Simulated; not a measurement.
Computed with DFT PBE, scalar-relativistic, plane waves, PAW. Settings: cutoff 420 eV, Γ-centred meshes spaced at most about 0.3 Å⁻¹ (2π included), Gaussian smearing. No spin polarisation.

Each guess is relaxed in cell and atoms at zero pressure, on a coarse mesh first where it starts far from rest and then on a converged one. The steps can't lower the symmetry of the start, but it can rise. Energies are static (0 K, no zero-point motion).

Two unrelaxed guesses for Ga2B3As5:

Guess 1.

```
Ga B As
1.0
    -1.85178    1.85178   13.09408
     1.85178   -1.85178   13.09408
     1.85178    1.85178  -13.09408
Ga B As
2 3 5
Direct
  0.70000 0.70000 0.00000
  0.30000 0.30000 0.00000
  0.90000 0.90000 0.00000
  0.50000 0.50000 0.00000
  0.10000 0.10000 0.00000
  0.25000 0.75000 0.50000
  0.85000 0.35000 0.50000
  0.45000 0.95000 0.50000
  0.05000 0.55000 0.50000
  0.65000 0.15000 0.50000
```

Guess 2.

```
Ga B As
1.0
    -1.85178    1.85178   13.09408
     1.85178   -1.85178   13.09408
     1.85178    1.85178  -13.09408
Ga B As
2 3 5
Cartesian
  0.0000 0.0000 23.5693
  0.0000 0.0000 2.6188
  0.0000 0.0000 13.0941
  0.0000 0.0000 18.3317
  0.0000 0.0000 7.8564
  0.0000 1.8518 1.3094
  1.8518 0.0000 3.9282
  0.0000 1.8518 6.5470
  1.8518 0.0000 9.1659
  0.0000 1.8518 11.7847
```

**Question.** Which guess leads to the lower structure, and by how much?

**Answer.** Guess 1 ends lower, by 12 meV/atom. Guess 1: I-4m2 at 18.0 Å³/atom → I-4m2 at 17.4 Å³/atom; Guess 2: I-4m2 at 18.0 Å³/atom → I-4m2 at 17.4 Å³/atom. Counting As atoms around B and Ga (those within 1.25 times the shortest such distance or 1.15 times the sum of covalent radii, 1.27 where that leaves under three), the end of guess 1 and the end of guess 2 both have Ga 4, B 4. End of guess 1. Conventional cell: a = 3.625 Å, c = 26.517 Å. Ga has 4 As at 2.39–2.41 Å; B on a site of symmetry 2mm is surrounded by 4 As at 2.15–2.16 Å; As on a site of symmetry -4m2 is surrounded by 4 Ga at 2.39 Å; 3 more sites not described. End of guess 2. Conventional cell: a = 3.623 Å, c = 26.562 Å. Around Ga lie 4 As at 2.40 Å; B on a site of symmetry -4m2 is surrounded by 4 As at 2.15 Å; As on a site of symmetry 2mm has 2 B at 2.15 Å and 2 Ga at 2.40 Å; 3 more sites not described.

Ends held by symmetry can be saddle points.
